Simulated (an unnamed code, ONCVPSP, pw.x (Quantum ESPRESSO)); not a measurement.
# What a changed setting does to a pw.x run (sc W)

Potential: optimised norm-conserving Vanderbilt (ONCV), ONCVPSP 4.0.1.1 (patched build), PBE; core [Kr] 4d10 4f14, reference 5s2 5p6 5d4 6s2; waves: 5s+6s: rc 1.76 bohr, ncon 3, nbas 7, qcut 7.1 1/bohr, 2 projectors; 5p: rc 2.12 bohr, ncon 3, nbas 8, qcut 6.9 1/bohr, 3 projectors, debl 1.9 Ha; 5d: rc 1.70 bohr, ncon 4, nbas 7, qcut 6.2 1/bohr, 2 projectors, debl 2.2 Ha; local part: polynomial inside 1.10 bohr (lpopt 4, dvloc0 0 Ha); core correction: polynomial model core, fcfact 0.55.

The reference run (k-mesh 12³, cutoffs 50/200 Ry, Fermi–Dirac 0.01 Ry, mixing_beta 0.4, conv_thr 1e-9, no spin) gives -5.11 GPa at 18.539 Å³/atom, where all-electron LAPW gives -2.09 GPa. This run, with its own iteration cap, changes electron_maxstep to 2, a wrong or extreme entry chosen on purpose.

```
&control
  calculation='scf', prefix='x', pseudo_dir='./', outdir='./tmp', tstress=.true., disk_io='none'
/
&system
  ibrav=0, nat=1, ntyp=1, ecutwfc=50, ecutrho=200, nbnd=15,
  occupations='smearing', smearing='fd', degauss=0.01
/
&electrons
  conv_thr=1e-09, mixing_beta=0.4, electron_maxstep=2
/
ATOMIC_SPECIES
W 1.0 W.UPF
CELL_PARAMETERS angstrom
  2.64664343 0.00000000 0.00000000
  0.00000000 2.64664343 0.00000000
  0.00000000 0.00000000 2.64664343
ATOMIC_POSITIONS crystal
W 0.0000 0.0000 0.0000
K_POINTS automatic
12 12 12 0 0 0
```

```bash
pw.x < W.scf.in > W.scf.out
```

Problem. How does the run end?

Solution. It does not reach self-consistency within its iteration cap.

```
Message from routine setup:
     using ibrav=0 with symmetry is DISCOURAGED, use correct ibrav instead
     lattice parameter (alat)  =       5.0014  a.u.
     unit-cell volume          =     125.1074 (a.u.)^3
     number of electrons       =        14.00
     number of Kohn-Sham states=           15
     kinetic-energy cutoff     =      50.0000  Ry
     charge density cutoff     =     200.0000  Ry
     scf convergence threshold =      1.0E-09
     Exchange-correlation= PBE
     number of k points=    84  Fermi-Dirac smearing, width (Ry)=  0.0100
     iteration #  1     ecut=    50.00 Ry     beta= 0.40
     total energy              =    -171.83146826 Ry
     estimated scf accuracy    <       0.02285998 Ry
     iteration #  2     ecut=    50.00 Ry     beta= 0.40
     total energy              =    -171.83215169 Ry
     estimated scf accuracy    <       0.00476552 Ry
     convergence NOT achieved after   2 iterations: stopping
     Message from routine punch:
     Nothing written, as per user request (disk_io='none')
```

The run took about 6.6 s on one core of a shared host (Neoverse-N1, 64 threads, 124 GiB, load 57).

The version of Quantum ESPRESSO was 7.5.
